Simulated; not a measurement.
YbSi in the CsCl-type structure

Method: PBE, scalar-relativistic; no spin polarisation; PAW, 420 eV, Γ-centred 10×10×10 mesh, 0.05 eV Gaussian smearing; PAW files: the program's generated set soft_2.

```
CELL_PARAMETERS angstrom
3.49588 0.00000 0.00000
0.00000 3.49588 0.00000
0.00000 0.00000 3.49588
ATOMIC_POSITIONS crystal
Yb 0.00000 0.00000 0.00000
Si 0.50000 0.50000 0.50000
```

The structure was built from a prototype; whether the compound forms in it isn't claimed.

The geometry was relaxed with PBE and stays fixed; the gap of the first row includes a band path, the others are on their meshes. A negative pressure means that the level wants a smaller cell.

| level | k-mesh | gap (eV) | P (GPa) | f electrons (Löwdin) | rough cost (core-min) |
| --- | --- | --- | --- | --- | --- |
| PBE | 10×10×10 | metal | 0.0 | 13.72 | – |
| HSE06 | 6×6×6 | metal | 2.1 | 13.89 | 1.1 |
| r²SCAN | 10×10×10, 500 eV | metal | -0.6 | 13.72 | 0.23 |
| PBEsol | 10×10×10 | metal | -3.2 | 13.72 | 0.06 |

Q: Give the gap and the pressure for LDA (10×10×10).

A: Gap zero (metallic), pressure -5.5 GPa; cost roughly 4 core-seconds.

Q: What do the gap and the pressure become under PBE with spin–orbit coupling (10×10×10)?

A: Gap zero (metallic), pressure -0.7 GPa; cost roughly 30 core-seconds.

**Reading the ladder.**

To first order a pressure P at this geometry moves the equilibrium volume by ΔV/V ≈ P/B0, with B0 = 53 GPa from PBE's equation of state: PBE with spin–orbit coupling −0.74/52.6 = −1.4 %, about 21.1 Å³/atom; r²SCAN −0.57/52.6 = −1.1 %, about 21.1 Å³/atom; PBEsol −3.22/52.6 = −6.1 %, about 20.1 Å³/atom; LDA −5.46/52.6 = −10.4 %, about 19.1 Å³/atom; HSE06 2.13/52.6 = +4.0 %, about 22.2 Å³/atom (from 21.36). These are estimates, not relaxations, and those over 6 % overshoot where the cell shrinks, since it stiffens.

The pressures rise from LDA over PBEsol to PBE. The gradient terms favour an uneven density and so weaken the binding; PBEsol's are smaller than PBE's, and LDA has none.

Without a U the 4f levels of Yb lie too near the Fermi level, so their share of the states there, and what hangs on it, is overstated. Spin polarisation wasn't allowed in this run, so with an open shell this may not be the ground state.

The hybrid's mesh is coarser. The hybrid's pressure is less tightly converged. Pressures are a third of the stress tensor's trace; costs are rough, on shared cores (Arm Neoverse V1).
